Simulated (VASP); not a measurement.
# NaCl in VASP: work function with r2SCAN

Aim: the work function of NaCl with r2SCAN.

Program: VASP 6.6.1. These are calculated values, not measurements. Logs are shortened: lines on timing, memory, paths and dates and some standing lists are left out, and cuts for length are marked.

### Step 1. The slab as given

The cell holds a slab with vacuum, 8 atoms: a = 3.956 Å, b = 3.956 Å, c = 22.392 Å, α = 90.00°, β = 90.00°, γ = 90.00°.

The cell was built by a generator and needn't be a form met in nature.

### Step 2. Work function, r2SCAN

Contents of INCAR:

```
SYSTEM = NaCl
  ALGO = Normal
  DIPOL = 0.5 0.5 0.500
  EDIFF = 1E-6
  ENCUT = 520
  IDIPOL = 3
  ISIF = 2
  ISMEAR = 0
  KPAR = 2
  LASPH = .True.
  LCHARG = .True.
  LDIPOL = .True.
  LMIXTAU = .True.
  LREAL = .False.
  LVACPOTAV = .True.
  LVHAR = .True.
  LWAVE = .False.
  METAGGA = R2SCAN
  NELM = 100
  PREC = Accurate
  SIGMA = 0.03
```

Contents of KPOINTS:

```
k-points
0
Gamma
  7 7 1
  0 0 0
```

Contents of POSCAR:

```
NaCl                                    
1.0
    3.9557957800      0.0000000000      0.0000000000
    0.0000000000      3.9557957800      0.0000000000
    0.0000000000      0.0000000000     22.3915100000
  Na              Cl            
     4     4
Direct
     0.0000000000000000    0.0000000000000000    0.3147877366012724
     0.5000000000000000    0.5000000000000000    0.4361020701681326
     0.0000000000000000    0.0000000000000000    0.5638979298318672
     0.5000000000000000    0.5000000000000000    0.6852122633987277
     0.5000000000000000    0.5000000000000000    0.3102622389606324
     0.0000000000000000    0.0000000000000000    0.4380613746190488
     0.5000000000000000    0.5000000000000000    0.5619386253809511
     1.0000000000000000    1.0000000000000000    0.6897377610393677
```

Potentials or basis: VASP PAW PBE potentials, release 64 (Na_pv, Cl).

Launch:

```console
cat potpaw_PBE.64/Na_pv/POTCAR potpaw_PBE.64/Cl/POTCAR > POTCAR
mpirun -np 2 vasp_std > vasp.out
```

OUTCAR:

```text
SYSTEM = NaCl
   EDIFF = 1E-6
   ENCUT = 520
   ISIF = 2
   ISMEAR = 0
   LASPH = .True.
   LREAL = .False.
   METAGGA = R2SCAN
   NELM = 100
   PREC = Accurate

 ion  position               nearest neighbor table
   1  0.000  0.000  0.315-
   2  0.500  0.500  0.436-
   3  0.000  0.000  0.564-
   4  0.500  0.500  0.685-
   5  0.500  0.500  0.310-
   6  0.000  0.000  0.438-
   7  0.500  0.500  0.562-
   8  0.000  0.000  0.690-

  LATTYP: Found a simple tetragonal cell.
 ALAT       =     3.9557957800
 C/A-ratio  =     5.6604312369

  Lattice vectors:

 A1 = (   3.9557957800,   0.0000000000,   0.0000000000)
 A2 = (   0.0000000000,   3.9557957800,   0.0000000000)
 A3 = (   0.0000000000,   0.0000000000,  22.3915100000)

Analysis of symmetry for initial positions (statically):
=====================================================================
 Subroutine PRICEL returns:
 Original cell was already a primitive cell.

 Routine SETGRP: Setting up the symmetry group for a
 simple tetragonal supercell.

 Subroutine GETGRP returns: Found 16 space group operations
 (whereof  8 operations were pure point group operations)
 out of a pool of 16 trial point group operations.

The static configuration has the point symmetry C_4v.
 The point group associated with its full space group is D_4h.

Analysis of symmetry for dynamics (positions and initial velocities):
=====================================================================
 Subroutine PRICEL returns:
 Original cell was already a primitive cell.

 Routine SETGRP: Setting up the symmetry group for a
 simple tetragonal supercell.

 Subroutine GETGRP returns: Found 16 space group operations
 (whereof  8 operations were pure point group operations)
 out of a pool of 16 trial point group operations.

The dynamic configuration has the point symmetry C_4v.
 The point group associated with its full space group is D_4h.

 Subroutine INISYM returns: Found 16 space group operations
 (whereof  8 operations are pure point group operations),
 and found     1 'primitive' translations

----------------------------------------------------------------------------------------

                                     Primitive cell

  volume of cell :     350.3895

  direct lattice vectors                    reciprocal lattice vectors
     3.955795780  0.000000000  0.000000000     0.252793636  0.000000000  0.000000000
     0.000000000  3.955795780  0.000000000     0.000000000  0.252793636  0.000000000
     0.000000000  0.000000000 22.391510000     0.000000000  0.000000000  0.044659784

  length of vectors
     3.955795780  3.955795780 22.391510000     0.252793636  0.252793636  0.044659784

  position of ions in fractional coordinates (direct lattice)
     0.000000000  0.000000000  0.314787737
     0.500000000  0.500000000  0.436102070
     0.000000000  0.000000000  0.563897930
     0.500000000  0.500000000  0.685212263
     0.500000000  0.500000000  0.310262239
     0.000000000  0.000000000  0.438061375
     0.500000000  0.500000000  0.561938625
     0.000000000  0.000000000  0.689737761

  ion indices of the primitive-cell ions
   primitive index   ion index
                 1           1
                 2           2
                 3           3
                 4           4
                 5           5
                 6           6
                 7           7
                 8           8

----------------------------------------------------------------------------------------

 KPOINTS: k-points

Automatic generation of k-mesh.
 Grid dimensions read from file:
 generate k-points for:    7    7    1

 Generating k-lattice:

  Cartesian coordinates                     Fractional coordinates (reciprocal lattice)
     0.036113377  0.000000000  0.000000000     0.142857143  0.000000000  0.000000000
     0.000000000  0.036113377  0.000000000     0.000000000  0.142857143  0.000000000
     0.000000000  0.000000000  0.044659784     0.000000000  0.000000000  1.000000000

  Length of vectors
     0.036113377  0.036113377  0.044659784

  Shift w.r.t. Gamma in fractional coordinates (k-lattice)
     0.000000000  0.000000000  0.000000000

 Subroutine IBZKPT returns following result:
 ===========================================

 Found     10 irreducible k-points:

 Following reciprocal coordinates:
            Coordinates               Weight
  0.000000  0.000000  0.000000      1.000000
  0.142857  0.000000  0.000000      4.000000
  0.285714  0.000000  0.000000      4.000000
  0.428571  0.000000  0.000000      4.000000
  0.142857  0.142857  0.000000      4.000000
  0.285714  0.142857  0.000000      8.000000
  0.428571  0.142857  0.000000      8.000000
  0.285714  0.285714  0.000000      4.000000
  0.428571  0.285714  0.000000      8.000000
  0.428571  0.428571  0.000000      4.000000
   k-points           NKPTS =     10   k-points in BZ     NKDIM =     10   number of bands    NBANDS=     33
   number of dos      NEDOS =    301   number of ions     NIONS =      8
   total plane-waves  NPLWV = 151200
   dimension x,y,z NGX =    30 NGY =   30 NGZ =  168
   dimension x,y,z NGXF=    60 NGYF=   60 NGZF=  336
   ions per type =               4   4
   NGX,Y,Z   is equivalent  to a cutoff of  12.61, 12.61, 12.47 a.u.
   NGXF,Y,Z  is equivalent  to a cutoff of  25.22, 25.22, 24.95 a.u.
 SYSTEM =  NaCl
   PREC   = accura    normal or accurate (medium, high low for compatibility)
   ISTART =      0    job   : 0-new  1-cont  2-samecut
   ICHARG =      2    charge: 1-file 2-atom 10-const
   ISPIN  =      1    spin polarized calculation?
   LNONCOLLINEAR =      F non collinear calculations
   LSORBIT =      F    spin-orbit coupling
   LASPH  =      T    aspherical Exc in radial PAW
   ENCUT  =  520.0 eV  38.22 Ry    6.18 a.u.   7.36  7.36 41.63*2*pi/ulx,y,z
   NELM   =    100;   NELMIN=  2; NELMDL= -5     # of ELM steps
   EDIFF  = 0.1E-05   stopping-criterion for ELM
   LREAL  =      F    real-space projection
   EDIFFG = 0.1E-04   stopping-criterion for IOM
   NSW    =      0    number of steps for IOM
   IBRION =     -1    ionic relax: 0-MD 1-quasi-New 2-CG
   NFREE  =      0    steps in history (QN), initial steepest desc. (CG)
   ISIF   =      2    stress and relaxation
   ISYM   =      2    0-nonsym 1-usesym 2-fastsym
   POTIM  = 0.5000    time-step for ionic-motion
   TEBEG  =    0.0;   TEEND  =   0.0 temperature during run
   PSTRESS=    0.0 pullay stress
   NELECT =      56.0000    total number of electrons
   NUPDOWN=      -1.0000    fix difference up-down
   EMIN   =  10.00;   EMAX   =-10.00  energy-range for DOS
   EFERMI =   0.00;   METHOD = LEGACY
   ISMEAR =     0;   SIGMA  =   0.03  broadening in eV -4-tet -1-fermi 0-gaus
   EFERMI_NEDOS =   21; number of points for ismear=-14 and -15
   IALGO  =     38    algorithm
   IMIX   =      4    mixing-type and parameters
     AMIX     =   0.40;   BMIX     =  1.00
     AMIX_MAG =   1.60;   BMIX_MAG =  1.00
  volume/ion in A,a.u.               =      43.80       295.57
  Fermi-wavevector in a.u.,A,eV,Ry     =   0.888424  1.678879 10.739050  0.789298
  Thomas-Fermi vector in A             =   2.009852
   LORBIT       =      0    0 simple, 1 ext, 2 COOP (PROOUT), +10 PAW based schemes
   METAGGA = R2SCAN    functional components
   LHFCALC =     F    Hartree Fock is set to
   AEXX    =    0.0000 exact exchange contribution
   IVDW    =     0    specifies the selected vdW correction
   LEPSILON=     F    determine dielectric tensor
   LRPA    =     F    only Hartree local field effects (RPA)
 non-spin polarized calculation
 Gauss-broadening in eV      SIGMA  =   0.03
  energy-cutoff  :      520.00
  volume of cell :      350.39
 maximum number of plane-waves:      9555
 NGX is ok and might be reduce to    30
   NGX = 15   NGY = 15   NGZ = 83

 dipolmoment           0.000000      0.000000      0.000000 electrons x Angstroem

 number of electron      56.0000006 magnetization

 dipolmoment           0.000000      0.000000     -0.000000 electrons x Angstroem

 Free energy of the ion-electron system (eV)
  ---------------------------------------------------
  ext. energy  EPLUGINS =         0.00000000
  ---------------------------------------------------
  free energy    TOTEN  =       -54.76126791 eV

  energy without entropy =      -54.76126791  energy(sigma->0) =      -54.76126791

 E-fermi :  -3.8664     XC(G=0):  -4.6813

 val. band max:       -4.0329383804   @ k =   0.0000   0.0000   0.0000
 cond. band min:       1.9151622062   @ k =   0.0000   0.0000   0.0000
 fundamental gap:      5.9481005866
 Fermi energy:        -3.8663807362

 k-point     1 :       0.0000    0.0000    0.0000
  band No.  band energies     occupation
      1     -25.7661      2.00000
      2     -25.7660      2.00000
      3     -25.7202      2.00000
      4     -25.7202      2.00000
      5     -25.7202      2.00000
      6     -25.7202      2.00000
[... 25 lines left out ...]
     32       3.7020      0.00000
     33       3.9122      0.00000

 k-point     2 :       0.1429    0.0000    0.0000
  band No.  band energies     occupation
      1     -25.7659      2.00000
      2     -25.7659      2.00000
      3     -25.7234      2.00000
      4     -25.7234      2.00000
      5     -25.7198      2.00000
      6     -25.7198      2.00000
[... 25 lines left out ...]
     32       3.8976      0.00000
     33       4.1148      0.00000
[... 250 lines left out ...]
     32       5.1892      0.00000
     33       5.2625      0.00000

 k-point    10 :       0.4286    0.4286    0.0000
  band No.  band energies     occupation
      1     -25.7641      2.00000
      2     -25.7641      2.00000
      3     -25.7303      2.00000
      4     -25.7303      2.00000
      5     -25.7299      2.00000
      6     -25.7299      2.00000
[... 25 lines left out ...]
     32       4.9610      0.00000
     33       5.1041      0.00000

------------------------ aborting loop because EDIFF is reached ----------------------------------------

  FORCE on cell =-STRESS in cart. coord.  units (eV):
  Direction    XX          YY          ZZ          XY          YZ          ZX
  --------------------------------------------------------------------------------------
  -------------------------------------------------------------------------------------
  Total       -1.0323533     -1.0323533     -0.2453522      0.0000000      0.0000000      0.0000000
  in kB       -4.7204982     -4.7204982     -1.1218877      0.0000000      0.0000000      0.0000000
  external PRESSURE =      -3.5209614 kB  Pullay stress =       0.0000000 kB

 VOLUME and BASIS-vectors are now :
 -----------------------------------------------------------------------------
  energy-cutoff  :      520.00
  volume of cell :      350.39
      direct lattice vectors                 reciprocal lattice vectors
     3.955795780  0.000000000  0.000000000     0.252793636  0.000000000  0.000000000
     0.000000000  3.955795780  0.000000000     0.000000000  0.252793636  0.000000000
     0.000000000  0.000000000 22.391510000     0.000000000  0.000000000  0.044659784

 POSITION                                       TOTAL-FORCE (eV/Angst)
 -----------------------------------------------------------------------------------
      0.00000      0.00000      7.04857         0.000000      0.000000     -0.007715
      1.97790      1.97790      9.76498         0.000000      0.000000     -0.001784
      0.00000      0.00000     12.62653         0.000000     -0.000000      0.001784
      1.97790      1.97790     15.34294         0.000000      0.000000      0.007715
      1.97790      1.97790      6.94724         0.000000     -0.000000     -0.012877
      0.00000      0.00000      9.80886         0.000000      0.000000      0.008627
      1.97790      1.97790     12.58265        -0.000000      0.000000     -0.008627
      0.00000      0.00000     15.44427         0.000000      0.000000      0.012877
 -----------------------------------------------------------------------------------
    total drift:                                0.000000      0.000000      0.000000

  FREE ENERGIE OF THE ION-ELECTRON SYSTEM (eV)
  ---------------------------------------------------
  free  energy   TOTEN  =       -54.7612679108 eV

  energy  without entropy=      -54.7612679108  energy(sigma->0) =      -54.76126791

 vacuum level on the upper side and lower side of the slab         3.012         3.012
```

It took 8.7 min on 2 MPI ranks of Intel Xeon 6975P-C (Granite Rapids), shared host; peak memory 0.44 GiB.

Results:

```
Free energy                            : -54.7613 eV
Largest force                          : 0.013 eV/Å
Band gap on the k mesh                 : 5.95 eV, direct
Ionisation potential of the upper face : 7.04 eV
```

Forces in eV/Å, atoms in the order of the input:
```
Na   0.000  0.000 -0.008
Na   0.000  0.000 -0.002
Na   0.000  0.000  0.002
Na   0.000  0.000  0.008
Cl   0.000  0.000 -0.013
Cl   0.000  0.000  0.009
Cl   0.000  0.000 -0.009
Cl   0.000  0.000  0.013
```

Caveat: the PAW data sets were made with another functional, which shifts forces and pressure a little. r2SCAN opens gaps a little over a GGA but as a rule still falls short of measured ones.
